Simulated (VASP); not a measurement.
# NaCl (Fm-3m) in VASP: further runs

One crystal, NaCl, is run at these levels: PBE; tasks: relaxation of cell and atoms, electrostatic potential.

Everything below comes from runs of VASP 6.6.1. Logs are shortened: lines on timing, memory, paths and dates and some standing lists are left out, and cuts for length are marked.

**1. Starting point**

Symmetry: Fm-3m, No. 225, cubic system. Conventional cell: a = 5.588 Å, b = 5.588 Å, c = 5.588 Å, α = 90.00°, β = 90.00°, γ = 90.00°. Around Na (site symmetry m-3m) lie 6 Cl at 2.79 Å. Cl (site symmetry m-3m) is surrounded by 6 Na at 2.79 Å.

The cell was built by a generator and isn't the measured one.

**2. Relaxation of cell and atoms, PBE**

INCAR

```
SYSTEM = NaCl
ALGO = Normal
EDIFF = 1E-7
EDIFFG = -0.01
ENCUT = 600
GGA = PE
IBRION = 2
ISIF = 3
ISMEAR = 0
LASPH = .TRUE.
LATTICE_CONSTRAINTS = .FALSE. .FALSE. .TRUE.
LCHARG = .FALSE.
LREAL = .FALSE.
LWAVE = .FALSE.
NELM = 80
NSW = 40
PREC = Accurate
SIGMA = 0.02
```

KPOINTS

```
k-points
0
G
  6 6 5
  0 0 0
```

POSCAR

```
NaCl
1.0
    3.9514020999      0.0000000000      0.0000000000
    0.0000000000      3.9514020999      0.0000000000
    0.0000000000      0.0000000000      5.5881264400
Na Cl
2 2
Direct
    0.0000000000      0.0000000000      0.0000000000
    0.5000000000      0.5000000000      0.5000000000
    0.5000000000      0.5000000000      0.0000000000
    0.0000000000      0.0000000000      0.5000000000
```

Potentials or basis: VASP PAW PBE potentials, release 64 (Na_pv, Cl).

Launch:

```sh
$ cat potpaw_PBE.64/Na_pv/POTCAR potpaw_PBE.64/Cl/POTCAR > POTCAR
$ mpirun -np 1 vasp_std > vasp.out
```

OUTCAR:

```text
SYSTEM = NaCl
   EDIFF = 1E-7
   EDIFFG = -0.01
   ENCUT = 600
   GGA = PE
   IBRION = 2
   ISIF = 3
   ISMEAR = 0
   LASPH = .TRUE.
   LREAL = .FALSE.
   NELM = 80
   NSW = 40
   PREC = Accurate

 ion  position               nearest neighbor table
   1  0.000  0.000  0.000-
   2  0.500  0.500  0.500-
   3  0.500  0.500  0.000-
   4  0.000  0.000  0.500-

  LATTYP: Found a simple tetragonal cell.
 ALAT       =     3.9514020999
 C/A-ratio  =     1.4142135624

  Lattice vectors:

 A1 = (   3.9514020999,   0.0000000000,   0.0000000000)
 A2 = (   0.0000000000,   3.9514020999,   0.0000000000)
 A3 = (   0.0000000000,   0.0000000000,   5.5881264400)

Analysis of symmetry for initial positions (statically):
=====================================================================
 Subroutine PRICEL returns following result:

  LATTYP: Found a face centered cubic cell.
 ALAT       =     5.5881264400

  Lattice vectors:

 A1 = (  -1.9757010500,  -1.9757010500,  -2.7940632200)
 A2 = (   1.9757010500,  -1.9757010500,  -2.7940632200)
 A3 = (   0.0000000000,  -3.9514020999,   0.0000000000)

   2 primitive cells build up your supercell.

 Routine SETGRP: Setting up the symmetry group for a
 simple tetragonal supercell.

 Subroutine GETGRP returns: Found 16 space group operations
 (whereof 16 operations were pure point group operations)
 out of a pool of 16 trial point group operations.

The static configuration has the point symmetry D_4h.

Analysis of symmetry for dynamics (positions and initial velocities):
=====================================================================
 Subroutine PRICEL returns following result:

  LATTYP: Found a face centered cubic cell.
 ALAT       =     5.5881264400

  Lattice vectors:

 A1 = (  -1.9757010500,  -1.9757010500,  -2.7940632200)
 A2 = (   1.9757010500,  -1.9757010500,  -2.7940632200)
 A3 = (   0.0000000000,  -3.9514020999,   0.0000000000)

   2 primitive cells build up your supercell.

 Routine SETGRP: Setting up the symmetry group for a
 simple tetragonal supercell.

 Subroutine GETGRP returns: Found 16 space group operations
 (whereof 16 operations were pure point group operations)
 out of a pool of 16 trial point group operations.

The dynamic configuration has the point symmetry D_4h.

 Subroutine INISYM returns: Found 16 space group operations
[... 106 lines left out ...]
   TEBEG  =    0.0;   TEEND  =   0.0 temperature during run
   PSTRESS=    0.0 pullay stress
   NELECT =      28.0000    total number of electrons
   NUPDOWN=      -1.0000    fix difference up-down
   EMIN   =  10.00;   EMAX   =-10.00  energy-range for DOS
   EFERMI =   0.00;   METHOD = LEGACY
   ISMEAR =     0;   SIGMA  =   0.02  broadening in eV -4-tet -1-fermi 0-gaus
   EFERMI_NEDOS =   21; number of points for ismear=-14 and -15
   IALGO  =     38    algorithm
   IMIX   =      4    mixing-type and parameters
     AMIX     =   0.40;   BMIX     =  1.00
     AMIX_MAG =   1.60;   BMIX_MAG =  1.00
  volume/ion in A,a.u.               =      21.81       147.20
  Fermi-wavevector in a.u.,A,eV,Ry     =   1.120825  2.118053 17.092312  1.256249
  Thomas-Fermi vector in A             =   2.257475
   LORBIT       =      0    0 simple, 1 ext, 2 COOP (PROOUT), +10 PAW based schemes
   GGA     = PE    functional components
   LHFCALC =     F    Hartree Fock is set to
   AEXX    =    0.0000 exact exchange contribution
   IVDW    =     0    specifies the selected vdW correction
   LEPSILON=     F    determine dielectric tensor
   LRPA    =     F    only Hartree local field effects (RPA)
 conjugate gradient relaxation of ions
 non-spin polarized calculation
 Gauss-broadening in eV      SIGMA  =   0.02
  energy-cutoff  :      600.00
  volume of cell :       87.25
 maximum number of plane-waves:      2940
 NGX is ok and might be reduce to    32
   NGX = 15   NGY = 15   NGZ = 23

--------------------------------------- Ionic step        1  -------------------------------------------

 number of electron      27.9999989 magnetization

 Free energy of the ion-electron system (eV)
  ---------------------------------------------------
  ext. energy  EPLUGINS =         0.00000000
  ---------------------------------------------------
  free energy    TOTEN  =       -13.53221941 eV

  energy without entropy =      -13.53221941  energy(sigma->0) =      -13.53221941

------------------------ aborting loop because EDIFF is reached ----------------------------------------

  FORCE on cell =-STRESS in cart. coord.  units (eV):
  Direction    XX          YY          ZZ          XY          YZ          ZX
  --------------------------------------------------------------------------------------
  -------------------------------------------------------------------------------------
  Total        0.8469270      0.8469270      0.8474320      0.0000000      0.0000000     -0.0000000
  in kB       15.5520579     15.5520579     15.5613317      0.0000000      0.0000000     -0.0000000
  external PRESSURE =      15.5551492 kB  Pullay stress =       0.0000000 kB
[... 101 lines left out ...]
--------------------------------------- Ionic step        4  -------------------------------------------

 number of electron      28.0000006 magnetization

 Free energy of the ion-electron system (eV)
  ---------------------------------------------------
  ext. energy  EPLUGINS =         0.00000000
  ---------------------------------------------------
  free energy    TOTEN  =       -13.54393124 eV

  energy without entropy =      -13.54393124  energy(sigma->0) =      -13.54393124

 E-fermi :  -0.6367     XC(G=0):  -8.1552

 val. band max:       -0.7321268558   @ k =   0.0000   0.0000   0.0000
 cond. band min:       4.3540617312   @ k =   0.0000   0.0000   0.0000
 fundamental gap:      5.0861885870
 Fermi energy:        -0.6367453197

 k-point     1 :       0.0000    0.0000    0.0000
  band No.  band energies     occupation
      1     -21.5879      2.00000
      2     -21.5710      2.00000
      3     -21.5710      2.00000
      4     -21.5687      2.00000
      5     -21.5638      2.00000
      6     -21.5638      2.00000
[... 481 lines left out ...]
      5     -21.5652      2.00000
      6     -21.5652      2.00000
[... 10 lines left out ...]
     17       9.7598      0.00000
     18       9.7598      0.00000

 [... further k-points ...]

------------------------ aborting loop because EDIFF is reached ----------------------------------------

  FORCE on cell =-STRESS in cart. coord.  units (eV):
  Direction    XX          YY          ZZ          XY          YZ          ZX
  --------------------------------------------------------------------------------------
  -------------------------------------------------------------------------------------
  Total        0.6453685      0.6453685     -0.0234974      0.0000000      0.0000000     -0.0000000
  in kB       11.5008440     11.5008440     -0.4187373      0.0000000      0.0000000     -0.0000000
  external PRESSURE =       7.5276502 kB  Pullay stress =       0.0000000 kB
[... 19 lines left out ...]
  FREE ENERGIE OF THE ION-ELECTRON SYSTEM (eV)
  ---------------------------------------------------
  free  energy   TOTEN  =       -13.5439312420 eV

  energy  without entropy=      -13.5439312420  energy(sigma->0) =      -13.54393124

 reached required accuracy - stopping structural energy minimisation
```

It took 53 s on 1 thread of Intel Xeon 6975P-C (Granite Rapids), shared host; peak memory 0.23 GiB.

Results:

* Free energy: -13.5439 eV
* Relaxed volume: 22.48 Å³/atom
* Relaxed cell: a = 3.951 Å, b = 3.951 Å, c = 5.758 Å, α = 90.00°, β = 90.00°, γ = 90.00°
* Space group after relaxing (to 0.05 Å): I4/mmm (No. 139)
* Energy gained by relaxing: 2.9 meV/atom
* Ionic steps: 4
* Pressure after relaxing: 0.8 GPa
* Band gap on the k mesh: 5.09 eV

Step by step:
| step | energy change (eV) | largest force (eV/Å) | pressure (GPa) | volume (Å³) |
| --- | --- | --- | --- | --- |
| 1 | 0.0000 | 0.0000 | 1.56 | 87.25 |
| 2 | -0.0069 | 0.0000 | 1.26 | 88.14 |
| 3 | -0.0107 | 0.0000 | 0.57 | 90.65 |
| 4 | -0.0117 | 0.0000 | 0.75 | 89.91 |

Final structure:
```yaml
crystal:
  lattice:
    - [3.95140, 0.00000, 0.00000]
    - [0.00000, 3.95140, 0.00000]
    - [0.00000, 0.00000, 5.75819]
  atoms:
    - { symbol: Na, position: [0.00000, 0.00000, 0.00000] }
    - { symbol: Na, position: [0.50000, 0.50000, 0.50000] }
    - { symbol: Cl, position: [0.50000, 0.50000, 0.00000] }
    - { symbol: Cl, position: [0.00000, 0.00000, 0.50000] }
```

Levels at points of the mesh, in eV from the valence-band top:
| k point | band 11 | band 12 | band 13 | band 14 | band 15 | band 16 | band 17 | band 18 |
| --- | --- | --- | --- | --- | --- | --- | --- | --- |
| (0.00, 0.00, 0.00) | -0.57 | -0.02 | -0.02 | 0.00 | 5.09 | 7.53 | 8.14 | 10.96 |
| (0.50, 0.00, 0.00) | -0.79 | -0.79 | -0.26 | -0.26 | 8.21 | 8.21 | 9.57 | 9.57 |
| (0.50, 0.50, 0.00) | -0.67 | -0.67 | -0.58 | -0.58 | 7.52 | 7.52 | 8.04 | 8.04 |

Caveat: an odd mesh through Γ misses points on the zone boundary, where band edges often lie; the run breaks the cell's symmetry a little.

**3. Electrostatic potential, PBE**

This run uses another cell than the first one, of 22.48 Å³/atom, 1.030 times its volume.

INCAR

```
PREC = Accurate ; ENCUT = 520
EDIFF = 1E-7 ; ISMEAR = 0
SIGMA = 0.02 ; LREAL = False
LASPH = True ; NELM = 80
ALGO = Normal ; ISIF = 2
LWAVE = False ; LCHARG = True
GGA = PE ; LVHAR = True
```

KPOINTS

```
regular mesh
0
Gamma
  6 6 5
```

POSCAR

```
NaCl                                    
1.0
    3.9514020999      0.0000000000      0.0000000000
    0.0000000000      3.9514020999      0.0000000000
    0.0000000000      0.0000000000      5.7581925569
  Na              Cl            
     2     2
Direct
     0.0000000000000000    0.0000000000000000    0.0000000000000000
     0.5000000000000000    0.5000000000000000    0.5000000000000000
     0.5000000000000000    0.5000000000000000    0.0000000000000000
     0.0000000000000000    0.0000000000000000    0.5000000000000000
```

Potentials or basis: VASP PAW PBE potentials, release 64 (Na_pv, Cl).

Launch:

```sh
$ cat potpaw_PBE.64/Na_pv/POTCAR potpaw_PBE.64/Cl/POTCAR > POTCAR
$ mpirun -np 1 vasp_std > vasp.out
```

Run time: 20 s. Hardware: 1 thread of Intel Xeon 6975P-C (Granite Rapids), shared host; peak memory 0.21 GiB.

It converged, with:

```yaml
Free_energy: -13.5436 eV
Pressure: 0.7 GPa
Band_gap_on_the_k_mesh: 5.09 eV
```

Stress tensor (GPa, compression positive):
```
 1.11  0.00  0.00
 0.00  1.11  0.00
 0.00  0.00 -0.08
```

Levels at points of the mesh, in eV from the valence-band top:
```
           k point  band 10  band 11  band 12  band 13  band 14  band 15  band 16  band 17  band 18
(0.00, 0.00, 0.00)    -0.57    -0.57    -0.02    -0.02     0.00     5.09     7.53     8.14    11.07
(0.50, 0.00, 0.00)    -1.51    -0.79    -0.79    -0.26    -0.26     8.21     8.21     9.57     9.57
(0.50, 0.50, 0.00)    -1.66    -0.67    -0.67    -0.58    -0.58     7.52     7.52     8.04     8.04
```

Caveat: an odd mesh through Γ misses points on the zone boundary, where band edges often lie.
